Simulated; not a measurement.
All numbers below come from DFT PBE, scalar-relativistic, plane waves, PAW. All cells share a 420 eV cutoff and Γ-centred k meshes spaced at most about 0.3 Å⁻¹ (about 0.25 or finer for metals, 2π included). No spin polarisation in the final relaxations.

Temperature and zero-point effects are left out. All come from trial cells, and lower structures may exist.

Problem. Order these relaxed structures of LiTaO2 by energy, lowest first, with the energy over the lowest of them.
A.

```
Li Ta O
1.0
     1.43612    0.82914    5.42567
    -1.43612    0.82914    5.42567
     0.00000   -1.65828    5.42567
Li Ta O
1 1 2
Cartesian
  0.0000 0.0000 0.0000
  0.0000 0.0000 8.1385
  0.0000 0.0000 4.1235
  0.0000 0.0000 12.1535
```

B.

```
Li Ta O
1.0
     3.11772    0.00000    0.00000
     0.00000    3.11772    0.00000
     0.00000    0.00000    8.15846
Li Ta O
2 2 4
Cartesian
  1.5589 1.5589 4.0792
  0.0000 0.0000 4.0792
  1.5589 0.0000 7.0467
  0.0000 1.5589 1.1117
  1.5589 0.0000 5.1219
  0.0000 1.5589 3.0366
  0.0000 1.5589 6.8288
  1.5589 0.0000 1.3296
```

C.

```
Li Ta O
1.0
     3.05526    0.00000    0.00000
     0.00000    3.08791    0.00000
     0.00000    0.00000    5.34330
Li Ta O
1 1 2
Direct
  0.50000 0.50000 0.50000
  0.00000 0.00000 0.00000
  0.00000 0.50000 0.24269
  0.00000 0.50000 0.75731
```

D.

```
Li Ta O
1.0
     3.27136    0.00000    0.00000
    -1.63568    2.83308    0.00000
     0.00000    0.00000    7.22737
Li Ta O
1 1 2
Direct
  0.00000 0.00000 0.00000
  0.00000 0.00000 0.50000
  0.00000 0.00000 0.24431
  0.00000 0.00000 0.75569
```

Solution. A (0 meV/atom), C (115 meV/atom), B (211 meV/atom), D (791 meV/atom). Forms: A Li and Ta ordered on rock salt sites, R-3m; C Pmmm; B P4/nmm; D P6/mmm. Counting O atoms around Li and Ta (those within 1.25 times the shortest such distance or 1.15 times the sum of covalent radii; a plus sign parts nearer from farther groups): A has Li 6, Ta 6; C has Li 4, Ta 4; B has Li 4, Ta 1+4+1; D has Li 2, Ta 2.

Spin–orbit coupling, which can matter for Ta, is left out. Cells relaxed within their symmetry can be saddle points. Some structure types and database cells were kept out of the candidates from the start, so a known form may be missing.

Time and hardware: 4 of the runs behind this (PBE cell relaxation; inputs of 4 to 8 atoms) took 64 s to 4 min of wall time each, on one thread of Intel Xeon Platinum 8259CL (Skylake/Cascade Lake). Launch command: `dft run input.yaml --threads 1 --pin off --max-ram 2560MiB --backend cpu --events-out ev --progress --plain --runs-dir out`. The hosts were shared with other jobs. The program was a development build.
